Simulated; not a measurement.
All numbers below come from DFT PBE, scalar-relativistic, plane waves, PAW. All cells share a 420 eV cutoff and Γ-centred k meshes spaced at most about 0.3 Å⁻¹ (about 0.25 or finer for metals, 2π included). No spin polarisation.

All energies are static (0 K, no zero-point motion).

Compare these two cells of LaF5, each relaxed at this level.

1. Space group P6/mmm (No. 191), hexagonal, a = 4.250 Å, c = 5.085 Å. La has 6 F at 2.45 Å; F on a site of symmetry -6m2 is surrounded by 3 F at 2.45 Å, 3 La at 2.45 Å and 6 F at 2.82 Å; F on a site of symmetry mmm has 4 F at 2.12 Å and 4 F at 2.82 Å (long against covalent radii, as for large ions).

2. Space group P-6m2 (No. 187), hexagonal, a = 4.946 Å, c = 4.686 Å. Around La lie 8 F at 2.34–2.47 Å; F on a site of symmetry mm2 is surrounded by 4 F at 2.44–2.51 Å, 2 La at 2.47 Å and 2 F at 2.75 Å; F on a site of symmetry -6m2 is surrounded by 2 La at 2.34 Å and 3 F at 2.86 Å; around F on a second site of symmetry -6m2 lie 9 F at 2.75–2.86 Å (long against covalent radii, as for large ions).

Question: Which form is favoured at zero pressure, and by what margin per atom?

Answer: Cell 2 is lower, by 51 meV/atom. Cell 1 has space group P6/mmm (No. 191), 13.3 Å³/atom and no gap on its mesh; cell 2 has space group P-6m2 (No. 187), 16.5 Å³/atom and no gap. Counting F atoms around La (those within 1.25 times the shortest such distance or 1.15 times the sum of covalent radii, 1.27 where that leaves under three), cell 1 has La 6 and cell 2 has La 8. The lower one is the more open, so pressure narrows the difference. Both come from invented guesses.

Cells relaxed within their symmetry can be saddle points.
